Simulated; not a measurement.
La4Y2O9 on the sites of the B-type structure (relaxed group C2/m), relaxed with r2SCAN. The symmetry is C2/m (No. 12, monoclinic); a = 13.729 Å, b = 3.853 Å, c = 8.983 Å, β = 103.1° in the conventional setting, 15.42 Å³ an atom. Y is surrounded by 7 O at 2.22–2.69 Å; La is surrounded by 7 O at 2.34–2.83 Å; La is surrounded by 7 O at 2.35–2.73 Å; O is surrounded by 3 Y at 2.43–2.69 Å and 3 La at 2.68–2.83 Å; O is surrounded by 4 La at 2.35–2.43 Å; O is surrounded by 2 Y at 2.25 Å and 2 La at 2.36–2.39 Å; O is surrounded by 2 Y at 2.22–2.43 Å and 2 La at 2.34 Å; O is surrounded by 6 La at 2.67–2.73 Å.

```yaml
crystal:
  lattice:
    - [6.86098, -1.92634, -0.22069]
    - [6.86098, 1.92634, -0.22069]
    - [-1.75955, 0.00000, 8.80872]
  atoms:
    - { symbol: Y, position: [0.63974, 0.63974, 0.53409] }
    - { symbol: Y, position: [0.36026, 0.36026, 0.46591] }
    - { symbol: La, position: [0.02159, 0.02159, 0.80441] }
    - { symbol: La, position: [0.69670, 0.69670, 0.14868] }
    - { symbol: La, position: [0.30330, 0.30330, 0.85132] }
    - { symbol: La, position: [0.97841, 0.97841, 0.19559] }
    - { symbol: O, position: [0.18240, 0.18240, 0.34981] }
    - { symbol: O, position: [0.82769, 0.82769, 0.00601] }
    - { symbol: O, position: [0.84913, 0.84913, 0.33472] }
    - { symbol: O, position: [0.50298, 0.50298, 0.34733] }
    - { symbol: O, position: [0.49702, 0.49702, 0.65267] }
    - { symbol: O, position: [0.50000, 0.50000, 0.00000] }
    - { symbol: O, position: [0.17231, 0.17231, 0.99399] }
    - { symbol: O, position: [0.15087, 0.15087, 0.66528] }
    - { symbol: O, position: [0.81760, 0.81760, 0.65019] }
```

The questions ask for values computed with a PAW code on this geometry. No magnetic order. The prototype was imposed, so other structures may be more stable.

Q: Is there a gap with PBE, and of what kind?

A: The PBE gap is indirect, 3.83 eV (D₂–A (0.05 of the way from D₂) to C₂–Y₂ (0.30 of the way from C₂)), below the direct gap of 3.96 eV at L₂.

Q: How does the gap change from PBE to PBE+SOC (8×8×4)?

A: The PBE+SOC gap is indirect, 3.81 eV (k = (1/4, -0.255, -1/2) to C₂–Y₂ (0.25 of the way from C₂)), below the direct gap of 3.95 eV at L₂. The gap differs by -0.02 eV from PBE's.

Q: Estimate the gap with r2SCAN on 8×8×4.

A: With r2SCAN the valence top lies at k = (1/4, -0.255, -1/2) and the conduction bottom at C₂–Y₂ (0.25 of the way from C₂), 4.21 eV higher; the smallest vertical gap, at C₂–Y₂ (0.45 of the way from C₂), is 4.37 eV. The gap differs by +0.38 eV from PBE's.

Q: How does the gap change from PBE to PBE0 (4×4×2)?

A: PBE0 gives an indirect gap of 6.03 eV, from k = (1/4, -0.255, -1/2) to C₂–Y₂ (0.25 of the way from C₂); the least direct gap is 6.20 eV at C₂–Y₂ (0.25 of the way from C₂). The gap differs by +2.20 eV from PBE's.

Q: What are ε∞ and the Born charges with r2SCAN?

A: The electronic dielectric tensor ε∞ is a tensor with principal values 4.27, 4.41, 4.44. Born charges, averaged over directions: Y +3.81, La +4.04 to +4.06, O -2.72 to -2.57 e. The program notes that the ground state's band table doesn't vouch for all the bands that the response reads.

Only the levels marked +SOC include spin-orbit coupling.

Where an edge lies off the special points, it is a point of the mesh or the k point where a search put PBE's edge or least direct gap, reused for the other functionals, whose own edges may lie a little apart; PBE's own value is read along its path and can be a few hundredths of an eV high.

Coordinates of k points refer to the reciprocal vectors of the primitive cell of the runs.

The meshes of the hybrids are coarse, so their gaps aren't converged to the digits shown.

Cost: 7 timed runs behind this (inputs of 15 atoms) needed 10 s to 5.4 min of wall time each (median 38 s), on one NVIDIA H100 GPU, with 2 threads of AMD EPYC 7R13 (Zen 3). For example: r2SCAN single point, 10 s; PBE band structure, 19 s; r2SCAN relaxation, 38 s; PBE0 single point, 2.3 min; PBE relaxation, 5.4 min. This isn't a like-for-like benchmark. The hosts were shared, and the program was a development build.
